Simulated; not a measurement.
Level of theory: DFT PBE, scalar-relativistic, plane waves, PAW. Settings: cutoff 420 eV, Γ-centred meshes spaced at most about 0.3 Å⁻¹, and about 0.25 Å⁻¹ or finer for metals (2π included), Gaussian smearing. No spin polarisation.

Temperature and zero-point effects are left out.

Task: Which of these relaxed structures of Ir2Ru3 is the lowest in energy?
A.

```
Ru Ir
1.0
     2.73383    0.00000    0.00000
    -1.36692    2.36757    0.00000
     0.00000    0.00000   21.74291
Ru Ir
6 4
Direct
  0.00000 0.00000 0.59876
  0.00000 0.00000 0.00000
  0.00000 0.00000 0.40124
  0.33333 0.66667 0.69622
  0.33333 0.66667 0.30378
  0.33333 0.66667 0.50000
  0.00000 0.00000 0.79622
  0.00000 0.00000 0.20378
  0.33333 0.66667 0.90062
  0.33333 0.66667 0.09938
```

B.

```
Ru Ir
1.0
     1.35466    0.78211   11.07379
    -1.35466    0.78211   11.07379
     0.00000   -1.56422   11.07379
Ru Ir
3 2
Direct
  0.19903 0.19903 0.19903
  0.80097 0.80097 0.80097
  0.00000 0.00000 0.00000
  0.39991 0.39991 0.39991
  0.60009 0.60009 0.60009
```

C.

```
Ru Ir
1.0
     1.35512    0.78238   11.07641
    -1.35512    0.78238   11.07641
     0.00000   -1.56475   11.07641
Ru Ir
3 2
Direct
  0.89919 0.89919 0.89919
  0.50000 0.50000 0.50000
  0.10081 0.10081 0.10081
  0.29893 0.29893 0.29893
  0.70107 0.70107 0.70107
```

Result: A. The next of these, B, lies 21 meV/atom higher. Forms: A P-6m2; B R-3m; C R-3m. Counting all near atoms (those within 1.25 times the shortest distance at each site): A has Ru 12, Ir 12; B has Ru 12, Ir 12; C has Ru 12, Ir 12. All come from invented guesses. Shaken at random and relaxed again, A came back. The lowest form computed isn't among them: it has Ru and Ir ordered on hcp sites, space group P6_3/mmc (No. 194), 14.1 Å³/atom and lies 24 meV/atom below the best shown.

For metals, differences of a few meV/atom aren't resolved. Spin–orbit coupling, which can matter for Ir, is left out. Cells without such a test can be saddle points. Some structure types and database cells were kept out of the candidates from the start, so a known form may be missing.
